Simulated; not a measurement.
**Is this In4Sb3As stable against decomposition?**

Method: DFT PBE, scalar-relativistic, plane waves, PAW. All cells share a 420 eV cutoff and Γ-centred k meshes spaced at most about 0.3 Å⁻¹ (about 0.25 or finer for metals, 2π included). No spin polarisation.

Energies over the elements count from the elements' standard structures at the same level, with no fitted energy shifts.

These are static total energies at zero pressure. For metals, differences of a few meV/atom aren't resolved. These runs have no spin–orbit coupling, which can matter for Sb. The reference form of As is held partly by dispersion forces, which this level lacks.

The competitors are the elements and 9 reference phases of this chemical system (from databases or known types, among them In2Sb, In2SbAs, In3As, In3Sb, In5Sb3, InAs, InSb, InSb3), relaxed at the same level; other known phases may be missing.

The candidate was reached from: Sb and As ordered on wurtzite sites.

```
In Sb As
1.0
     4.60436    0.00000    0.00000
    -2.30218    3.98750    0.00000
     0.00000    0.00000   15.14358
In Sb As
4 3 1
Cartesian
  0.0000 0.0000 3.7450
  0.0000 0.0000 11.5141
  2.3022 1.3292 14.9933
  2.3022 1.3292 7.6294
  0.0000 0.0000 6.6195
  2.3022 1.3292 2.7382
  2.3022 1.3292 10.4998
  0.0000 0.0000 14.2080
```

Question: Is it stable, and against what?

Answer: Not stable. Its formation energy is -0.129 eV/atom. The lowest competing mixture at this composition is this:

| phase | space group | source | share of atoms | ΔE_f (eV/atom) |
| --- | --- | --- | --- | --- |
| InAs | F-43m (No. 216) | COD | 0.2500 | -0.244 |
| InSb | F-43m (No. 216) | COD | 0.7500 | -0.128 |

The mixture lies at -0.157 eV/atom, and the candidate lies 28 meV/atom above it. The candidate matches no cell in the subsets of the Crystallography Open Database and the Materials Project at hand. Such a margin is small enough for a metastable phase. Whether it is a true minimum wasn't tested by phonons.
